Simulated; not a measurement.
# What DFT gives for Li$_{2}$BePd

```yaml
crystal:
  lattice:
    - [2.79218, -0.07111, 0.00163]
    - [0.07111, -2.82529, 0.07325]
    - [0.00687, -0.30932, 12.36050]
  atoms:
    - { symbol: Li, position: [0.85710, 0.68121, 0.19758] }
    - { symbol: Li, position: [0.83455, 0.65923, 0.43535] }
    - { symbol: Li, position: [0.32879, 0.16376, 0.05492] }
    - { symbol: Li, position: [0.32750, 0.04802, 0.30553] }
    - { symbol: Be, position: [0.80981, 0.11795, 0.69157] }
    - { symbol: Be, position: [0.70313, 0.10432, 0.89601] }
    - { symbol: Pd, position: [0.33561, 0.64141, 0.57733] }
    - { symbol: Pd, position: [0.36576, 0.64861, 0.79759] }
```

Single point with r2SCAN, collinear spin. Cutoff 500 eV, PAW datasets, 6×6×2 (shifted by 0.5, 0.5, 0.5 steps) k mesh, cold filling (width 0.0937 eV).

The state carries no moments; the state need not be the lowest.

Formation energy: 0.10 eV an atom against the elements' usual phases (free molecules for gases, crystals otherwise, with no correction for O₂ or N₂), so at this geometry it isn't bound against them. Relaxing would lower it.
Charges: Bader charges in e: Li +0.77 to +0.81, Be +0.89 to +1.54, Pd -2.15 to -1.38. In the mean Be gives up most and Pd takes most. There are 2 density maxima away from the nuclei.
Forces: The largest is on Be6: 2.28 eV/Å, components (2.16, 0.20, 0.72). It makes 125° with the line to a nearest neighbour, Pd8 at 2.08 Å.
Electronic structure: It is a metal, with about 2.7 states/eV a cell as the mean within 0.25 eV of the Fermi level.
Stress: The pressure is 12.6 GPa (compression positive), so with the atoms held at these fractions the cell would first expand; the forces are large, so a full relaxation may end otherwise. The principal stresses 5.7, 12.2, 20.0 GPa differ, so its shape would change too.

Origin: two films stacked, so it need not be a known compound. Caveats: the k mesh is coarse if the cell is a metal; atoms or cell far from equilibrium.

The run behind this (8 atoms in its input) needed 5.9 min (wall time) on one thread (processor not recorded). The program was a development build.
